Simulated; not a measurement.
input.yaml

```yaml
crystal:
  lattice:
    - [-1.7147204936, 1.7147204936, 1.7147204936]
    - [1.7147204936, -1.7147204936, 1.7147204936]
    - [1.7147204936, 1.7147204936, -1.7147204936]
  atoms:
    - { symbol: Zr, position: [0.0, 0.0, 0.0] }
hamiltonian:
  xc: pbesol
  pseudopotentials:
    kind: paw
    paw:
      Zr: "pseudopotentials/Zr.paw"
basis:
  ecutwfc: 420
  fft_grid_basis: typed
kpoints:
  mp_grid: { grid: [14, 14, 14], shift: [0, 0, 0] }
magnetization:
  spin_polarized: false
scf:
  occupations: { method: fermi_dirac, width: 0.1 }
  lower_state_search: "off"
output:
  stress: true
```

and its output:

```
Warning: the record states the generating functional pbe (its physics header spells it `PBE`), which answers neither for hamiltonian.xc's functional nor for the pbesol family's — results may be inconsistent (PPs are generated against a specific XC)
Engine: dft, aarch64-unknown-linux-gnu
Pseudopotentials: kind: paw
Pseudopotential: Zr, paw, valence charge 12, recommended cutoff 420 eV (normal) 
Functional definition: PBEsol
  exchange = pbesol_x
  correlation = pbesol_c
Crystal: 1 atoms, lattice volume = 20.167 Å³
Basis set: ecut = 420 eV, 381 PW (Γ)
Bands: 10, of which v1, the nominal top of the filled ones, is band 6 counted from 1 (5 counted from 0)
Symmetry: 48 space group operations
Space group: Im-3m (ITA 229), of the structure as read, at distance tolerance 2.7e-5 Å
k-points: 104 of 2744
Non-local potential: Zr, projectors of the file, l = 0: 3, l = 1: 2, l = 2: 2, l = 3: 2
PAW form: soft (Blöchl's): semilocal exchange-correlation on the pseudo side does not see the compensation charge
PAW frozen core: Zr, regenerated for the run's functional, and the local potential with it (the file was generated under x = pbe(κ = 0.804, μ = 0.2195149727645171), c = pbe(β = 0.06672455060314922))
PAW one-centre angular grid: Zr, 590 points (default); XC on 64 Gauss nodes
Initial density: superposition of atomic densities (neutral atoms: chi_scale 0, normalization atom), corrected by the library's trained network
Initial wavefunctions: pseudopotential atomic-orbital guess
Functional: x = pbesol(κ = 0.804, μ = 0.12345679012345678), c = pbesol(β = 0.046)
SCF iter   1: F=—  HF=-4128.556418 eV  |F-HF|=—  |Δ(HF+E_count)|=         —  Δρ=3.20e-3  dr2=9.98e-4  ethr=1.77e-3  ⟨swp⟩=5.0  Hψ=5868  notcnv=0
SCF iter   2: F=—  HF=-4128.556065 eV  |F-HF|=—  |Δ(HF+E_count)|=   3.53e-4  Δρ=1.36e-3  dr2=1.40e-4  ethr=8.32e-6  ⟨swp⟩=2.8  Hψ=2433  notcnv=0
SCF iter   3: F=—  HF=-4128.556070 eV  |F-HF|=—  |Δ(HF+E_count)|=   5.30e-6  Δρ=3.21e-4  dr2=7.41e-6  ethr=1.17e-6  ⟨swp⟩=1.0  Hψ=1040  notcnv=0
SCF iter   4: F=—  HF=-4128.556070 eV  |F-HF|=—  |Δ(HF+E_count)|=   3.89e-7  Δρ=1.28e-5  dr2=9.55e-9  ethr=6.18e-8  ⟨swp⟩=1.2  Hψ=1110  notcnv=0
iter 5 did not close the SCF: its close was put off for the readings that it lacked (scf_convergence_deferred on its scf_iter line)
SCF iter   5: F=-4128.556070 eV  HF=-4128.556070 eV  |F-HF|=1.64e-11  |Δ(HF+E_count)|=   2.14e-9  Δρ=1.30e-6  dr2=1.37e-10  ethr=7.96e-11  ⟨swp⟩=2.1  Hψ=1663  notcnv=0
SCF iter   6: F=-4128.556070 eV  HF=-4128.556070 eV  |F-HF|=9.09e-13  |Δ(HF+E_count)|=  6.37e-12  Δρ=5.36e-8  dr2=3.98e-13  ethr=1.15e-12  ⟨swp⟩=1.0  Hψ=2533  notcnv=0
SCF 1 converged in 6 iterations: F = -4128.556070 eV  dr2 = 3.98e-13
SCF converged after 6 iterations
Free energy (F): -4128.556070 eV
Harris-Foulkes:  -4128.556070 eV  (|F-HF|=9.09e-13)
Internal energy: -4128.509092 eV  (E = F + TS)
E sigma→0 (E₀):  -4128.532581 eV
Entropy (-TS):   -0.046979 eV (-46.979 meV/atom)
Fermi energy:    16.020918 eV
--- Per-component energies (eV) ---
  E_band       = -66.105244
  E_kinetic    = 336.857807
  E_local      = -560.646672  (includes V_loc(G=0)·N_el)
  E_nonlocal   = 83.267319
  E_hartree    = 174.357781
  E_xc         = -161.625523
  E_vxc        = -191.935595  (∫ρ·V_xc dr)
  E_paw        = -2900.687480  (= ΣΔE_a)
  E_vpaw       = -82.363674  (= ΣTr[D̂ρ^β])
  E_aug_tail   = 0.000024  (compensation charges beyond the density's cutoff)
  E_ewald      = -1100.198068
  E_core_change = 0.165720  (= ΣΔE_core)
  E_smearing   = -0.046979  (= −TS)
  E_closure    = 0.000000  (closes the sum)
  Σ components = -4128.556070   (vs F -4128.556070, Δ=0.00e0)
--- Stress (GPa, compression-positive) ---
        8.527125       0.000000       0.000000
       -0.000000       8.527125       0.000000
        0.000000      -0.000000       8.527125
  P = ⅓ Tr σ = 8.5271 GPa (85.271 kbar)
```

Run time: the PBEsol equation of state behind this needed 0.68 s of wall time on 2 threads (processor not recorded). The program was a development build.
